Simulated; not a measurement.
## Bi₂TeO₄: from a trial structure to a relaxed crystal

These are results of an electronic-structure code, DFT PBE, scalar-relativistic, plane waves, PAW, not measurements. Cutoff 420 eV, Γ-centred k mesh, Gaussian smearing, no spin polarisation in the final step.

This is the end of a relaxation of cell and atoms.

```yaml
crystal:
  lattice:
    - [-2.09591, 2.09591, 6.74614]
    - [2.09591, -2.09591, 6.74614]
    - [2.09591, 2.09591, -6.74614]
  atoms:
    - { symbol: Bi, position: [0.33471, 0.33471, 0.00000] }
    - { symbol: Bi, position: [0.66529, 0.66529, 0.00000] }
    - { symbol: Te, position: [0.00000, 0.00000, 0.00000] }
    - { symbol: O, position: [0.50000, 0.00000, 0.50000] }
    - { symbol: O, position: [0.00000, 0.50000, 0.50000] }
    - { symbol: O, position: [0.16932, 0.16932, 0.00000] }
    - { symbol: O, position: [0.83068, 0.83068, 0.00000] }
```

The zero of energy is the elements' standard structures at the same level (O₂ as a molecule); no fitted shifts are applied.

(1) What space group does it have?

(2) What is its formation energy per atom?

(3) Is it a metal?

## Answers

(1) I4/mmm (No. 139). Conventional cell: a = 4.192 Å, c = 13.492 Å. Bi has 1 O at 2.23 Å; Te is coordinated by 4 O at 2.10 Å and 2 O at 2.28 Å; around O on Wyckoff site c (2 atoms of the primitive cell) lie 2 Te at 2.10 Å; around O on Wyckoff site e (2 atoms of the primitive cell) lie 1 Bi at 2.23 Å and 1 Te at 2.28 Å.

(2) -0.49 eV/atom.

(3) Yes, bands cross the Fermi level on the 12×12×12 mesh.

The final run used a 12×12×12 mesh on its 7-atom cell and 0.10 eV smearing. The k mesh leaves about 4 meV/atom of noise in metals. Spin–orbit coupling is left out. The cell came from a trial start, so Bi₂TeO₄ may not exist in this structure.

Cost: 3 runs of about 2.6 core-minutes in all, on Intel Xeon 6975P-C (Granite Rapids) (shared hosts).